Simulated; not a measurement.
# CdSb2Se3Br2: the cell at several levels of theory

Aim: relax CdSb2Se3Br2, database structure with PBE-D3(BJ) and r2SCAN+rVV10 and see how far the functionals disagree on the cell.

Program: an electronic-structure code. PAW datasets, plane waves, zero pressure. Computed at 0 K without zero-point motion; spin polarisation is off.

## 1. The structure to begin with

It is monoclinic, C2/m (No. 12); a = 21.748 Å, b = 4.094 Å, c = 12.773 Å, β = 120.8° in the conventional setting, 30.54 Å³ an atom. Near Cd stand 1 Se at 2.75 Å and 5 Br at 2.76–3.03 Å; near Sb stand 3 Se at 2.65–2.74 Å; near Sb stand 3 Se at 2.61–2.83 Å; near Se stand 2 Sb at 2.74 Å and 1 Cd at 2.75 Å; near Se stand 3 Sb at 2.65–2.83 Å.

Coordinates:

```cif
data_structure
_symmetry_space_group_name_H-M 'C2/m'
_symmetry_Int_Tables_number 12
_cell_length_a 21.7484
_cell_length_b 4.0941
_cell_length_c 12.7734
_cell_angle_alpha 90.000
_cell_angle_beta 120.758
_cell_angle_gamma 90.000
_cell_volume 977.36
loop_
_atom_site_label
_atom_site_type_symbol
_atom_site_symmetry_multiplicity
_atom_site_Wyckoff_symbol
_atom_site_fract_x
_atom_site_fract_y
_atom_site_fract_z
_atom_site_occupancy
Cd1 Cd 4 i 0.15110 0.50000 0.45293 1
Sb1 Sb 4 i 0.95278 0.00000 0.21512 1
Sb2 Sb 4 i 0.29391 0.00000 0.91292 1
Se1 Se 4 i 0.03704 0.50000 0.21761 1
Se2 Se 4 i 0.60279 0.50000 0.02378 1
Se3 Se 4 i 0.82106 0.50000 0.13692 1
Br1 Br 4 i 0.89697 0.00000 0.46161 1
Br2 Br 4 i 0.28980 0.50000 0.64710 1
```

## 2. PBE-D3(BJ): cell and atoms

Contents of input.yaml:

```yaml
crystal:
  lattice:
    - [10.874207, -2.047045, 0.0]
    - [10.874207, 2.047045, 0.0]
    - [-6.532471, 0.0, 10.976615]
  atoms:
    - { symbol: Cd, position: [0.651102, 0.651102, 0.452926] }
    - { symbol: Cd, position: [0.348898, 0.348898, 0.547074] }
    - { symbol: Sb, position: [0.952775, 0.952775, 0.215123] }
    - { symbol: Sb, position: [0.047225, 0.047225, 0.784877] }
    - { symbol: Sb, position: [0.293912, 0.293912, 0.912918] }
    - { symbol: Sb, position: [0.706088, 0.706088, 0.087082] }
    - { symbol: Se, position: [0.537037, 0.537037, 0.217607] }
    - { symbol: Se, position: [0.102787, 0.102787, 0.023783] }
    - { symbol: Se, position: [0.462963, 0.462963, 0.782393] }
    - { symbol: Se, position: [0.321062, 0.321062, 0.136919] }
    - { symbol: Se, position: [0.897213, 0.897213, 0.976217] }
    - { symbol: Se, position: [0.678938, 0.678938, 0.863081] }
    - { symbol: Br, position: [0.896972, 0.896972, 0.461609] }
    - { symbol: Br, position: [0.103028, 0.103028, 0.538391] }
    - { symbol: Br, position: [0.789803, 0.789803, 0.647104] }
    - { symbol: Br, position: [0.210197, 0.210197, 0.352896] }
kpoints:
  mp_grid: { grid: [6, 6, 2] }
hamiltonian:
  xc: pbe
  dispersion: d3bj
scf:
  occupations: { method: fermi_dirac, width: 0.02 }
relax:
  f_tol: 0.005
  cell: {}
output:
  write_density: true
  write_potential: true
  elf: true
  volumetric_format: npy
```

After this run come: Relaxation with r2SCAN+rVV10.

Q: Predict the outcome of this session. Wanted: for each run, a; b; c; β; volume; space group; SCF geometries.

The runs gave:

| level | a (Å) | b (Å) | c (Å) | β (°) | volume (Å³/atom) | space group | SCF geometries |
| --- | --- | --- | --- | --- | --- | --- | --- |
| PBE-D3(BJ) | 20.897 | 4.036 | 12.071 | 119.255 | 27.760 | C2/m | 10 |
| r2SCAN+rVV10 | 21.121 | 4.029 | 12.228 | 119.322 | 28.354 | C2/m | 9 |

From the start to the first minimum the volume moved by -9.1 %. PBE-D3(BJ) gives the smallest cell and r2SCAN+rVV10 the largest; they differ by 2.1 % in volume, a mean of 0.7 % in length.

Wall time of the runs with 16 atoms in the input: r2SCAN+rVV10 relaxation, 75 s; PBE-D3(BJ) relaxation, 1.9 min. They ran on one NVIDIA H100 GPU, with 2 threads of AMD EPYC 7R13 (Zen 3). Each time covers all that its run computed. The hosts were shared, so the times are rough. The program was a development build.
